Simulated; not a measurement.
# Relaxing ruthenium (fcc)

Computed with DFT, r2SCAN, plane waves (500 eV) with PAW, scalar-relativistic. The PAW files were generated under PBE, with cores re-solved for the functional.

k-point mesh 14×14×14, Fermi-Dirac smearing 0.05 eV, starting moments 1.00 μB. Cell and atoms relax.

Starting structure:

```
CELL_PARAMETERS angstrom
0.00000 1.89243 1.89243
1.89243 0.00000 1.89243
1.89243 1.89243 0.00000
ATOMIC_POSITIONS crystal
Ru 0.00000 0.00000 0.00000
```

Task: What cell does the relaxation end in?

Result: Fm-3m with a = 3.786 Å; 13.56 Å³ per atom against 13.55 at the start (0.1 %).

Task: How much energy does the relaxation gain?

Result: 0.0 meV per atom.

Task: Which magnetic state does it end in?

Result: non-magnetic.

Time and hardware: a run of the r2SCAN relaxation behind this took 13 s of wall time on 2 threads of Intel Xeon 6975P-C (Granite Rapids), with a peak memory of 0.36 GiB. The host was shared, so the time is rough. The program was a development build.
